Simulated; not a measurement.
**Pressure against volume in GaIr₅**

The structure comes from a generated guess, relaxed at this level; another structure or a mixture of phases may lie lower.

Level of theory: DFT PBE, scalar-relativistic, plane waves, PAW. Cutoff 420 eV, Γ-centred 12×12×4 mesh (6-atom cell), Gaussian smearing of 0.10 eV, no spin polarisation.

```cif
data_structure
_symmetry_space_group_name_H-M 'P4/mmm'
_symmetry_Int_Tables_number 123
_cell_length_a 2.7633
_cell_length_b 2.7633
_cell_length_c 11.3656
_cell_angle_alpha 90.000
_cell_angle_beta 90.000
_cell_angle_gamma 90.000
_cell_volume 86.79
loop_
_atom_site_label
_atom_site_type_symbol
_atom_site_symmetry_multiplicity
_atom_site_Wyckoff_symbol
_atom_site_fract_x
_atom_site_fract_y
_atom_site_fract_z
_atom_site_occupancy
Ga1 Ga 1 c 0.50000 0.50000 0.00000 1
Ir1 Ir 2 h 0.50000 0.50000 0.33159 1
Ir2 Ir 2 g 0.00000 0.00000 0.16249 1
Ir3 Ir 1 b 0.00000 0.00000 0.50000 1
```

The cell was set to several volumes, with shape and atoms relaxed at each where symmetry leaves them free. Pressure is positive in compression, and energies count from the lowest row. No row has a gap on its mesh.

```tsv
row	V (Å³/atom)	P (GPa)	ΔE (meV/atom)
1	12.729	51.69	245.7
2	13.163	?	?
3	13.597	21.18	53.6
4	14.030	9.63	12.5
5	14.464	0.00	0.0
6	14.898	-7.97	11.3
7	15.332	-14.55	42.2
8	15.911	-21.47	107.9
```

Question: Find B = −V·ΔP/ΔV from rows 4 and 6 and from rows 1 and 3, and from the two its slope B′ and its value B0 at zero pressure.

Answer: Rows 4 and 6 give −(14.030 + 14.898)/2 × (-7.97 − (9.63))/(14.898 − 14.030) = 293.3 GPa at a mean pressure of 0.83 GPa. Rows 1 and 3 give −(12.729 + 13.597)/2 × (21.18 − (51.69))/(13.597 − 12.729) = 462.7 GPa at a mean pressure of 36.44 GPa. So B′ = (462.7 − 293.3)/(36.44 − (0.83)) = 4.76 and B0 = 293.3 − 4.76 × (0.83) = 289.3 GPa. A third-order Birch–Murnaghan fit to all the energies gives B0 = 290.6 GPa and B′ = 5.2.

Question: Estimate the pressure and energy of row 2.

Answer: From row 5, V0 = 14.464 × (1 + (0.00)/289.3) = 14.464 Å³/atom. Murnaghan's form P = (B0/B′)·[(V0/V)^B′ − 1] gives (289.3/4.76) × [(14.464/13.163)^4.76 − 1] = 34.41 GPa; the computed pressure is 35.05 GPa, so the estimate is off by -0.64 GPa. The work of compression from row 3, with the mean of the two pressures, gives ΔE = 53.6 + (34.41 + 21.18)/2 × (13.597 − 13.163)/160.2 × 1000 = 128.9 meV/atom (1 eV/Å³ = 160.2 GPa); the computed value is 129.1 meV/atom.

Spin–orbit coupling, which can matter for Ir, is left out. All volumes keep the k mesh of the relaxed cell. A later test with randomly moved atoms came back to the same energy, though modes that don't fit the test's cell weren't probed.

Wall times with 6 atoms in the input, where recorded: PBE cell relaxation (2 runs), 9.7 to 33 s each; PBE fixed-volume relaxation (7 runs), 25 to 34 s each. They ran on one thread of AMD EPYC 9R45 (Zen 5). Launch command: `dft run input.yaml --threads 1 --pin off --max-ram 2560MiB --backend cpu --events-out ev --progress --plain --runs-dir out`. Each time covers all that its run computed. The hosts were shared, and the program was a development build.
